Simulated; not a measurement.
Here is an unrelaxed guess for Te₂Pb.

```xyz
3
Lattice="4.4347 0.0000 0.0000 0.0000 4.4347 0.0000 0.0000 0.0000 3.8610" Properties=species:S:1:pos:R:3 pbc="T T T"
Te    0.0000    2.2174    0.0000
Te    2.2174    0.0000    0.0000
Pb    0.0000    0.0000    1.9305
```

Method: DFT PBE, scalar-relativistic, plane waves, PAW. Settings: cutoff 420 eV, Γ-centred mesh 4×4×4 on the computed 3-atom cell, Gaussian smearing of 0.10 eV; no spin polarisation.

Energies over the elements count from the elements' standard structures at the same level, with no fitted energy shifts.

Question: What does a single point on this coarse mesh give?

Answer: The pressure is 30.1 GPa (the mean over three directions, positive in compression), the largest force is 0.00 eV/Å (symmetry fixes the atoms), and the energy is +0.74 eV/atom against the elements. The shortest distance is 2.94 Å.

Question: How much does it gain on relaxing, and where does it end?

Answer: Relaxing gains about 0.81 eV/atom (the start's value is from the coarse mesh, so the gain is rough) in 12 ionic steps and ends at −0.07 eV/atom on the finer mesh. The symmetry stays P4/mmm (No. 123). The volume per atom grows by 43.2 %, from 25.3 to 36.3 Å³. The shortest distance goes from 2.94 Å (Te–Pb) to 3.36 Å (Te–Pb). The ratio c/a of the conventional cell changes by a factor of 1.11. Conventional cell: a = 4.824 Å, c = 4.674 Å. Te is surrounded by 4 Pb at 3.36 Å and 4 Te at 3.41 Å; Pb has 8 Te at 3.36 Å.

The last run used a 10×10×10 mesh for its 3-atom cell and Gaussian smearing of 0.10 eV. Spin–orbit coupling, which can matter for Pb and Te, is left out. The reference form of Te is held partly by dispersion forces, which this level lacks. The relaxation can't lower the symmetry of the start. A structure relaxed within its symmetry needn't be a true minimum.

Wall times with 3 atoms in the input, where recorded: PBE single point, 4.3 s; PBE cell relaxation (2 runs), 50 s to 2.5 min each. They ran on one thread of Arm Neoverse N1. Launch command: `dft run input.yaml --threads 1 --pin off --max-ram 2560MiB --backend cpu --events-out ev --progress --plain --runs-dir out`. The times give a sense of scale, and aren't a controlled comparison. The hosts were shared, so the times are rough. The program was a development build.
